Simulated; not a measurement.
Method: DFT PBE, scalar-relativistic, plane waves, PAW. Cutoff 420 eV, Γ-centred meshes of about 0.25 Å⁻¹ or finer for metals and 0.3 Å⁻¹ for insulators (2π included), Gaussian smearing. No spin polarisation.

All energies are static (0 K, no zero-point motion).

Two forms of Sb5S2 were relaxed alike.

A.

```yaml
crystal:
  lattice:
    - [2.04536, 1.18089, 14.23747]
    - [-2.04536, 1.18089, 14.23747]
    - [0.00000, -2.36178, 14.23747]
  atoms:
    - { symbol: Sb, position: [0.42952, 0.42952, 0.42952] }
    - { symbol: Sb, position: [0.71165, 0.71165, 0.71165] }
    - { symbol: Sb, position: [0.57048, 0.57048, 0.57048] }
    - { symbol: Sb, position: [0.28835, 0.28835, 0.28835] }
    - { symbol: Sb, position: [0.00000, 0.00000, 0.00000] }
    - { symbol: S, position: [0.12706, 0.12706, 0.12706] }
    - { symbol: S, position: [0.87294, 0.87294, 0.87294] }
```

B.

```yaml
crystal:
  lattice:
    - [4.18744, -3.05084, 0.00000]
    - [4.18744, 3.05084, 0.00000]
    - [-3.05682, 0.00000, 8.03727]
  atoms:
    - { symbol: Sb, position: [0.16694, 0.36407, 0.99192] }
    - { symbol: Sb, position: [0.63593, 0.83306, 0.00808] }
    - { symbol: Sb, position: [0.46612, 0.76244, 0.28461] }
    - { symbol: Sb, position: [0.23756, 0.53388, 0.71539] }
    - { symbol: Sb, position: [0.74474, 0.25526, 0.50000] }
    - { symbol: S, position: [0.00303, 0.14533, 0.25197] }
    - { symbol: S, position: [0.85467, 0.99696, 0.74803] }
```

Question: Which is lower in energy, and by how much?

Answer: They are level within the accuracy (2 meV/atom apart, with B the lower in these runs). A has space group R-3m (No. 166), 29.5 Å³/atom and no gap on its mesh; B has space group C2 (No. 5), 29.3 Å³/atom and no gap. Counting Sb atoms around S (those within 1.25 times the shortest such distance or 1.15 times the sum of covalent radii, 1.27 where that leaves under three; a plus sign parts nearer from farther groups), A has S 3 and B has S 3+1. A holds Sb–Sb nets (shortest 3.04 Å); B holds Sb–Sb chains (shortest 2.91 Å). Even the lower one lies +0.07 eV/atom against the reference forms of the elements (uncorrected), so neither is stable at this level. Both come from trial cells of a structure search, whose lowest cell (R-3m, 28.0 Å³/atom) lies 120 meV/atom below the lower of the two.

For metals, differences of a few meV/atom aren't resolved. No dispersion correction is applied, so the spacing and binding between layers, chains or molecules are poorly described (R-3m), and this can change margins and order among such cells. These runs have no spin–orbit coupling, which can matter for Sb. In R-3m, C2 an odd number of electrons in the primitive cell allows no gap without spin; a larger cell or a magnetic state could open one. Cells relaxed within their symmetry can be saddle points. Some structure types and database cells were kept out of the candidates from the start, so a known form may be missing.

Time and hardware: 3 of the runs behind this (PBE cell relaxation; inputs of 7 atoms) took 9.5 to 18 min of wall time each, on one thread of Arm Neoverse V1. Launch command: `dft run input.yaml --threads 1 --pin off --max-ram 2560MiB --backend cpu --events-out ev --progress --plain --runs-dir out`. The hosts were shared, and the program was a development build.
